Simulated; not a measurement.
Crystal: NiF2.

```
Ni F
1.0
     2.54358   -1.55926    0.00000
     2.54358    1.55926    0.00000
    -0.00501    0.00000    7.17396
Ni F
2 4
Cartesian
  0.0000 0.0000 0.0000
  -0.0025 0.0000 3.5870
  3.4987 0.0000 1.0363
  3.4962 0.0000 4.6233
  1.5859 0.0000 2.5507
  1.5834 0.0000 6.1377
```

The cell comes from a database or a generator and needn't be the stable form of this composition.

The cell isn't the ideal one: another cell of the same crystal, with 6 atoms.

Base run:

```yaml
Program: an electronic-structure code
Functional: PBE
Potentials_or_basis: built-in PAW
Cutoff: "420 eV (not typed: the program's choice for these potentials)"
k_mesh: 7 × 7 × 3
Occupations: gaussian, width 0.05 eV
Spin: collinear spin, ferrimagnetic start
Starting_moments: "[1.0, -0.5, 0.0, 0.0, 0.0, 0.0] μB"
Hubbard_terms: Ni d U = 7 eV
```

Its results: band gap on the k mesh 4.90 eV; pressure 21.3 GPa; net moment 0.00 μB per cell; site moments Ni +1.71, -1.71; F +0.08, -0.08 μB; largest force 1.825 eV/Å.

Question: The run is repeated on the same cell with these changes: functional from PBE to r2SCAN; cutoff from 420 eV (not typed: the program's choice for these potentials) to 500 eV (not typed: the program's choice for these potentials); hubbard terms from Ni d U = 7 eV to Ni d U = 2 eV. What comes out?

Answer: Band gap on the k mesh 4.43 eV; pressure 11.9 GPa; net moment 0.00 μB per cell; site moments Ni +1.70, -1.70; F +0.10, -0.10 μB; largest force 2.054 eV/Å.

Several settings changed at once, so the effect can't be laid on one alone.

Caveats: the magnetic or orbital state may not be the lowest; odd divisions of the mesh miss points on the zone boundary, where band edges often lie, so the gap on the mesh can be too wide; forces of over 1 eV/Å show positions far from the minimum, so gaps and moduli don't describe the material at rest; the PAW data sets come from PBE, with cores solved anew for the run's functional, which leaves a small shift of forces and pressure (some runs).

A k mesh can miss the band edges.

Wall time of the runs with 6 atoms in the input: r2SCAN+U single point, 63 s; PBE+U single point, 65 s. They ran on 2 threads of Intel Xeon at 2.7 GHz. Launch command: `dft run input.yaml --threads 2 --pin off --max-ram 5632MiB --backend cpu --events-out ev --progress --plain --runs-dir out`. The times give a sense of scale, and aren't a controlled comparison. The hosts were shared, so the times are rough. The program was a development build.
